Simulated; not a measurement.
# A trial form of Yb₂ReS₄

All numbers below come from DFT PBE, scalar-relativistic, plane waves, PAW. Cutoff 420 eV, Gaussian smearing, Γ-centred meshes. Cell and atoms relax first on a coarse mesh, the cell is then made exact in the group found at 0.06 to 0.08 Å, and last on a converged mesh; the steps can't lower the symmetry of their start. Collinear spin, starting moments Yb 1.0 (×2); Re 1.0 μB.

A trial structure of Yb₂ReS₄ was built thus: species swapped into a database cell of ErTi2Ga4 (I4/mmm, No. 139), with Re on the Er sites, Yb on the Ti sites and S on the Ga sites. The dimensions are guesses.

```xyz
7
Lattice="-3.6061 3.6061 2.9415 3.6061 -3.6061 2.9415 3.6061 3.6061 -2.9415" Properties=species:S:1:pos:R:3 pbc="T T T"
Yb    0.0000    3.6061    1.4707
Yb    3.6061    0.0000    1.4707
Re    0.0000    0.0000    0.0000
S     2.1637    2.1637    0.0000
S     1.4424   -1.4424    2.9415
S     1.4424    1.4424    2.9415
S    -1.4424    1.4424    2.9415
```

Energies over the elements count from the elements' standard structures at the same level, with no fitted energy shifts.

Q: Which structure results?

A: The symmetry stays I4/mmm (No. 139). The volume per atom grows by 1.1 %, from 21.9 to 22.1 Å³. The shortest distance goes from 2.88 Å (S–S) to 2.31 Å (Re–S). The ratio c/a of the conventional cell changes by a factor of 1.35. Conventional cell: a = 6.547 Å, c = 7.219 Å. Yb has 8 S at 2.94 Å, 2 Yb at 3.61 Å and 4 Re at 3.74 Å; around Re lie 4 S at 2.31 Å and 8 Yb at 3.74 Å; S is surrounded by 1 Re at 2.31 Å and 4 Yb at 2.94 Å.

```
Yb Re S
1.0
    -3.27356    3.27356    3.60942
     3.27356   -3.27356    3.60942
     3.27356    3.27356   -3.60942
Yb Re S
2 1 4
Direct
  0.75000 0.25000 0.50000
  0.25000 0.75000 0.50000
  0.00000 0.00000 0.00000
  0.24905 0.24905 0.49810
  0.24905 0.75095 0.00000
  0.75095 0.75095 0.50190
  0.75095 0.24905 0.00000
```

Q: Give its energy and gap.

A: The energy over the elements is −0.95 eV/atom, the gap on the 8×8×8 mesh of the 7-atom cell is 0 eV (a metal) and the net moment per atom is 0.12 μB. The moment by site is Yb -0.2 (×2); Re 0.7 μB.

The last run used collinear spin and Gaussian smearing of 0.10 eV. These runs have no spin–orbit coupling, which can matter for Re. The reference form of S is held partly by dispersion forces, which this level lacks. The 4f shell of Yb is treated without a Hubbard U. Another magnetic order may lie lower. Symmetry constrained the relaxation, so the result can be a saddle point. Another cell of the same search, in Cmmm, lies 0.31 eV/atom lower, so this cell isn't the stable form at this level. Site moments count only spheres around the atoms; the net moment includes the space between them.

Time and hardware: 3 of the runs behind this (PBE cell relaxation; inputs of 7 atoms) needed 6.7 to 16 min of wall time each, on one thread of Intel Xeon at 2.5 GHz (Skylake/Cascade Lake). Launch command: `dft run input.yaml --threads 1 --pin off --max-ram 2560MiB --backend cpu --events-out ev --progress --plain --runs-dir out`. The hosts were shared, so the times are rough. The program was a development build.
